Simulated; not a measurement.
This Si structure is the end of a relaxation. The cell was found from a structure generator's guess, not taken from experiment.

Theory: DFT PBE, scalar-relativistic, plane waves, PAW. Cutoff 420 eV, Γ-centred mesh, Gaussian smearing, no spin polarisation.

```
Si
1.0
    -2.40613    2.40613    1.32568
     2.40613   -2.40613    1.32568
     2.40613    2.40613   -1.32568
Si
2
Direct
  0.50000 0.50000 0.00000
  0.25000 0.75000 0.50000
```

Energies count from the standard state of Si at the same level.

(1) Find its symmetry and describe it.

(2) How far does it lie from the standard state of Si?

(3) Is it a metal?

Answers

(1) I4_1/amd (No. 141), the beta-tin type. Conventional cell: a = 4.812 Å, c = 2.651 Å. Si is surrounded by 4 Si at 2.50 Å and 2 Si at 2.65 Å.

(2) +0.29 eV/atom. It lies above the standard state, so it could only be metastable.

(3) Yes, bands cross the Fermi level on the 22×22×22 mesh.

The last run used a 22×22×22 mesh for its 2-atom cell and Gaussian smearing of 0.10 eV. A structure relaxed within its symmetry needn't be a true minimum.

Wall-clock times, where recorded: PBE single point (6 atoms), 7.3 s; PBE cell relaxation (2 runs, 2 to 6 atoms), 2.5 to 4.7 min each. They ran on one thread of Intel Xeon at 2.5 GHz (Skylake/Cascade Lake). Each time covers all that its run computed. The hosts were shared with other jobs. The program was a development build.
